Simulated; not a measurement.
The elements of this relaxed trial crystal are hidden behind letters.

```
lattice vectors (Å)
   3.1993    0.0000    0.0000
   0.0000    3.1993    0.0000
   0.0000    0.0000    8.9472
fractional positions
X 0.5000 0.5000 0.7516
X 0.5000 0.5000 0.2484
X 0.0000 0.0000 0.5000
Z 0.0000 0.0000 0.0000
Q 0.0000 0.0000 0.7742
Q 0.0000 0.0000 0.2258
Q 0.5000 0.5000 0.0000
Q 0.5000 0.5000 0.5000
```

Computed with DFT PBE, scalar-relativistic, plane waves, PAW. Plane waves to 420 eV, a 10×10×4 mesh through Γ for the 8-atom cell and 0.10 eV Gaussian smearing; no spin polarisation.

```
Space group                                : P4/mmm (No. 123)
Conventional cell                          : a = 3.199 Å, c = 8.947 Å
Volume per atom                            : 11.45 Å³
Density                                    : 6.47 g/cm³
Formation energy                           : −1.46 eV/atom
Gap on the 10×10×4 mesh of the 8-atom cell : 0 eV (a metal)
```

Energies are uncorrected and count from the elements' standard states at the same level.

Question: X is a d-block element of period 5, Z is a p-block element of period 3 and Q is a p-block element of period 2. Which elements are they?

Answer: X = Zr, Z = Al, Q = N, so the formula is Zr3AlN4. Density times volume gives a mean mass of 6.47 × 11.45/1.6605 = 44.6 u per atom, and this set has 44.6 u. Zr on a site of symmetry 4mm is surrounded by 6 N at 2.22–2.27 Å, 4 Al at 3.17 Å and 8 Zr at 3.19–3.20 Å; Al is surrounded by 2 N at 2.02 Å, 4 N at 2.26 Å and 8 Zr at 3.17 Å; N on a site of symmetry 4mm is surrounded by 1 Al at 2.02 Å, 4 Zr at 2.27 Å and 1 Zr at 2.45 Å; 3 more sites not described. Other sets within the hints have nearly the same mass, so mass alone doesn't settle it; this one was computed.

A later test with randomly moved atoms ended 4 meV/atom lower, in Pmm2 at a loose tolerance, which is no clear verdict on its stability. Another cell of the same search, in R-3m, lies 14 meV/atom lower, so this cell isn't the stable form at this level.

Wall-clock times with 8 atoms in the input, where recorded: PBE single point, 8.2 s; PBE cell relaxation (3 runs), 13 to 67 s each. They ran on one thread of Intel Xeon 6975P-C (Granite Rapids). Launch command: `dft run input.yaml --threads 1 --pin off --max-ram 2560MiB --backend cpu --events-out ev --progress --plain --runs-dir out`. Each time covers all that its run computed. The hosts were shared, and the program was a development build.
